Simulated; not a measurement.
**Candidate structures of BaF2**

These are results of an electronic-structure code, DFT, PBE, all-electron LAPW, scalar-relativistic, not measurements.

Each cell is taken as listed (from a database or a relaxation; residual pressures are under 0.6 GPa and forces under 0.08 eV/Å), on meshes of about 0.2 Å⁻¹ spacing; energies are extrapolated to zero smearing, with no zero-point or thermal terms. Other structures, the observed one among them, may be missing from this set and lie lower. No run is spin-polarised.

Spin–orbit coupling is left out, though it moves levels of the heavy atoms by tenths of an eV or more.

(1) Order the structures by energy per atom, lowest first, and give the differences.
A.
```cif
data_structure
_symmetry_space_group_name_H-M 'P-3m1'
_symmetry_Int_Tables_number 164
_cell_length_a 4.2026
_cell_length_b 4.2026
_cell_length_c 5.4100
_cell_angle_alpha 90.000
_cell_angle_beta 90.000
_cell_angle_gamma 120.000
_cell_volume 82.75
loop_
_atom_site_label
_atom_site_type_symbol
_atom_site_symmetry_multiplicity
_atom_site_Wyckoff_symbol
_atom_site_fract_x
_atom_site_fract_y
_atom_site_fract_z
_atom_site_occupancy
Ba1 Ba 1 a 0.00000 0.00000 0.00000 1
F1 F 2 d 0.33333 0.66667 0.18130 1
```
(CdI2 type, relaxed by us; 12×12×7 mesh on the primitive cell, smearing 0.08 eV, P = 0.0 GPa)
B.
Space group Fm-3m (No. 225). a = 6.245 Å, b = 6.245 Å, c = 6.245 Å, α = 90.00°, β = 90.00°, γ = 90.00°
```
atom  site  symmetry       x       y       z
  Ba    4a      m-3m  0.0000  0.0000  0.0000
   F    8c      -43m  0.2500  0.7500  0.7500
```
(fluorite type, relaxed by us; 11×11×11 mesh on the primitive cell, smearing 0.05 eV, P = 0.0 GPa)

Results:

(1) B (0 meV/atom), A (180 meV/atom).

Timing: of two timed runs behind this (inputs of 3 atoms), the shorter needed 21 s of wall time and the longer 75 s, on one thread (processor not recorded). The program was a development build.
